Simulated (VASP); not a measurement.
# C₆H₁₀: relaxation of the atoms

C₆H₁₀, molecule in box, 16 atoms in the cell. PBE; PAW potentials C, H (PBE set).

## Input

INCAR:
```
GGA = PE
PREC = Accurate
ENCUT = 500
EDIFF = 1E-6
ISMEAR = 0
SIGMA = 0.02
LREAL = F
LASPH = T
ALGO = Normal
NELM = 100
IBRION = 2
NSW = 80
EDIFFG = -0.01
ISIF = 2
NCORE = 2
LWAVE = F
LCHARG = F
```

KPOINTS:
```
k-points
0
Gamma
  1 1 1
```

POSCAR:
```
H5C3
1.0
   13.0000000000      0.0000000000      0.0000000000
    0.0000000000     13.0000000000      0.0000000000
    0.0000000000      0.0000000000     11.0000000000
C H
6 10
Direct
    0.4486170000      0.5945320000      0.5054240000
    0.5513830000      0.5945320000      0.4945760000
    0.6143570000      0.4978430000      0.4895310000
    0.5539460000      0.4019530000      0.5273580000
    0.4460540000      0.4019530000      0.4726420000
    0.3856430000      0.4978430000      0.5104680000
    0.4074830000      0.6672130000      0.5105740000
    0.5925160000      0.6672130000      0.4894260000
    0.6815880000      0.5059360000      0.5488680000
    0.6432210000      0.4883860000      0.3965370000
    0.5480990000      0.3991140000      0.6268450000
    0.5957790000      0.3327870000      0.4990970000
    0.4519010000      0.3991130000      0.3731550000
    0.4042210000      0.3327870000      0.5009030000
    0.3184120000      0.5059350000      0.4511310000
    0.3567790000      0.4883850000      0.6034630000
```

Commands:
```
cat potpaw_PBE.64/C/POTCAR potpaw_PBE.64/H/POTCAR > POTCAR
mpirun -np 4 vasp_gam > vasp.out
```

## Result

- Ionic steps: 47
- SCF steps in all: 233

Ionic steps:

| Step | Energy (eV) | Largest force (eV/A) | SCF steps |
|---|---|---|---|
| 1 | -90.82497 | 0.3174 | 24 |
| 2 | -90.79768 | 1.7449 | 13 |
| 3 | -90.83110 | 0.2952 | 12 |
| 4 | -90.83247 | 0.5585 | 13 |
| 5 | -90.83470 | 0.2511 | 6 |
| 6 | -90.83924 | 0.0862 | 6 |
| 7 | -90.83972 | 0.1032 | 6 |
| 8 | -90.84109 | 0.0569 | 6 |
| 9 | -90.84133 | 0.1006 | 5 |
| 10 | -90.84235 | 0.0732 | 10 |
| 38 | -90.84562 | 0.0188 | 3 |
| 39 | -90.84565 | 0.0172 | 3 |
| 40 | -90.84571 | 0.0171 | 3 |
| 41 | -90.84570 | 0.0563 | 4 |
| 42 | -90.84573 | 0.0332 | 3 |
| 43 | -90.84577 | 0.0137 | 3 |
| 44 | -90.84578 | 0.0171 | 3 |
| 45 | -90.84579 | 0.0156 | 3 |
| 46 | -90.84579 | 0.0151 | 2 |
| 47 | -90.84580 | 0.0066 | 3 |

VASP 6.6.1 took 407 s on 4 cores (Intel Xeon Platinum 8488C (Sapphire Rapids)), a shared host.
